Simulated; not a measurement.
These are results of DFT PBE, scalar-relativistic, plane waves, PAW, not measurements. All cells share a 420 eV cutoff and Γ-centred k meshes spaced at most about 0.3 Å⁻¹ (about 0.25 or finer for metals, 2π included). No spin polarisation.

Each guess is relaxed in cell and atoms at zero pressure, on a coarse mesh first where it starts far from rest and then on a converged one. The steps can't lower the symmetry of the start, but it can rise. Energies are static (0 K, no zero-point motion).

Two unrelaxed guesses for Ca4AlO:

A.

```
CELL_PARAMETERS angstrom
5.78363 0.00000 0.00000
-2.89181 5.00877 0.00000
0.00000 0.00000 4.39302
ATOMIC_POSITIONS crystal
Ca 0.33333 0.66667 0.00000
Ca 0.16764 0.33528 0.50000
Ca 0.66472 0.83236 0.50000
Ca 0.16764 0.83236 0.50000
Al 0.66667 0.33333 0.00000
O 0.00000 0.00000 0.00000
```

B.

```
CELL_PARAMETERS angstrom
-3.44374 3.44374 2.69679
3.44374 -3.44374 2.69679
3.44374 3.44374 -2.69679
ATOMIC_POSITIONS crystal
Ca 0.40414 0.90414 0.80827
Ca 0.09586 0.59586 0.19173
Ca 0.59586 0.40414 0.50000
Ca 0.90414 0.09586 0.50000
Al 0.50000 0.50000 0.00000
O 0.00000 0.00000 0.00000
```

**Question.** Where do they end, and which end is lower?

**Answer.** B ends lower, by 190 meV/atom. A: P-6m2 at 21.2 Å³/atom → P-6m2 at 36.0 Å³/atom; B: I422 at 21.3 Å³/atom → I422 at 27.6 Å³/atom. Counting Al or Ca atoms around O (for each partner element, those within 1.25 times its shortest distance or 1.15 times the sum of covalent radii, where it is the nearest in units of that sum or under 1.3; the shortest distance is added where it exceeds 1.18 times the sum of covalent radii), the end of A has O 6 and the end of B has O 8 from 3.0 Å. End of A. Conventional cell: a = 8.643 Å, c = 3.342 Å. Ca on a site of symmetry -6m2 has 2 Ca at 3.34 Å and 6 Ca at 3.57 Å; Al is surrounded by 2 Al at 3.34 Å; O has 6 Ca at 2.48 Å; 1 more site not described. End of B. Conventional cell: a = 6.953 Å, c = 6.846 Å. Ca is surrounded by 2 Al at 3.05 Å, 2 O at 3.05 Å and 7 Ca at 3.57–3.78 Å; around Al lie 8 Ca at 3.05 Å and 2 O at 3.42 Å; O is surrounded by 8 Ca at 3.05 Å and 2 Al at 3.42 Å.

Ends held by symmetry can be saddle points. Neither end is the lowest form computed: that has space group P4/mmm (No. 123) and lies 232 meV/atom below the better end. A magnetic state wasn't ruled out in cells without spin, among them I422, P-6m2.

Some types were kept out of the candidates beforehand, so the set may lack a known form.
